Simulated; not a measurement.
Theory: DFT PBE, scalar-relativistic, plane waves, PAW. Cutoff 420 eV, Γ-centred meshes of about 0.25 Å⁻¹ or finer for metals and 0.3 Å⁻¹ for insulators (2π included), Gaussian smearing. No spin polarisation.

Relaxed structures of Ge₂TeO₄, with energies over the first row. Coordination counts O atoms around Ge and Te (those within 1.25 times the shortest such distance or 1.15 times the sum of covalent radii, 1.27 where that leaves under three; a plus sign parts nearer from farther groups; the shortest distance is added where it exceeds 1.18 times the sum of covalent radii; a slash parts the counts of unlike sites).

```csv
#,form,sites,V (Å³/atom),coordination,ΔE (meV/atom)
1,P-42m,Ge 2f; Te 1a; O 4n,24.5,"Ge 4, Te 4+8 from 4.2 Å",0
2,Amm2,"Ge 2b, 2a; Te 2a; O 4c, 4d",23.5,"Ge 2/4, Te 2",65
3,Pbam,"Ge 4h; Te 2a; O 4g, 4h",16.5,"Ge 3, Te 6",77
4,P6_322,"Ge 4f; Te 2b; O 6g, 2c",18.0,"Ge 4, Te 9+6 from 3.2 Å",116
5,I4/mmm,Ge 4d; Te 2a; O 8i,21.7,"Ge 4, Te 4",129
```

A further structure, relaxed alike:

```cif
data_structure
_symmetry_space_group_name_H-M 'P 1'
_symmetry_Int_Tables_number 1
_cell_length_a 7.5858
_cell_length_b 7.5858
_cell_length_c 4.8949
_cell_angle_alpha 103.664
_cell_angle_beta 103.664
_cell_angle_gamma 24.907
_cell_volume 115.10
loop_
_atom_site_label
_atom_site_type_symbol
_atom_site_fract_x
_atom_site_fract_y
_atom_site_fract_z
_atom_site_occupancy
Ge1 Ge 0.33600 0.33600 0.37810 1
Ge2 Ge 0.66400 0.66400 0.62190 1
Te1 Te 0.00000 0.00000 0.00000 1
O1 O 0.42183 0.42183 0.74537 1
O2 O 0.57817 0.57817 0.25463 1
O3 O 0.10636 0.10636 0.75195 1
O4 O 0.89364 0.89364 0.24805 1
```

Problem. Where does it fall in the ranking, and at what energy?

Solution. It falls between rows 1 and 2, 29 meV/atom above row 1, with space group C2/m (No. 12) and 16.4 Å³/atom. Counting O atoms around Ge and Te, this cell has Ge 3, Te 6 and row 1 has Ge 4, Te 4+8 from 4.2 Å. Ge has 3 O at 1.93–2.02 Å; Te is surrounded by 6 O at 2.21 Å; O on its first site is surrounded by 1 Ge at 1.93 Å and 2 Te at 2.21 Å; around O on its second site lie 2 Ge at 2.02 Å and 1 Te at 2.21 Å.

The k mesh leaves some 4 meV/atom of noise in the energy of each metallic cell. Weakly bound directions are ill-defined at this level, which has no dispersion term (P-42m, C2/m, Amm2), and this can change margins and order among such cells. Spin–orbit coupling, which can matter for Te, is left out. A magnetic state wasn't ruled out in cells without spin, among them P6_322. Row 1 has imaginary phonons (to 101i cm⁻¹), so it is a saddle point at this level. A kick in its own cell came back all the same. With atoms moved at random, row 2 went lower on a coarse mesh, which no converged run confirmed. With atoms moved at random, the further cell (by 9 meV/atom) fell into a lower structure. Row 3, row 4 and row 5 had no clear such test and can be saddle points.

Wall times, where recorded: PBE cell relaxation (6 runs, 7 to 14 atoms), 34 s to 5.4 min each on one thread; PBE phonon run, 5.1 min on 3 threads. They ran on Intel Xeon 6975P-C (Granite Rapids). Launch command of the longest: `dft run input.yaml --threads 1 --pin off --max-ram 2560MiB --backend cpu --events-out ev --progress --plain --runs-dir out`. Each time covers all that its run computed. The hosts were shared, and the program was a development build.
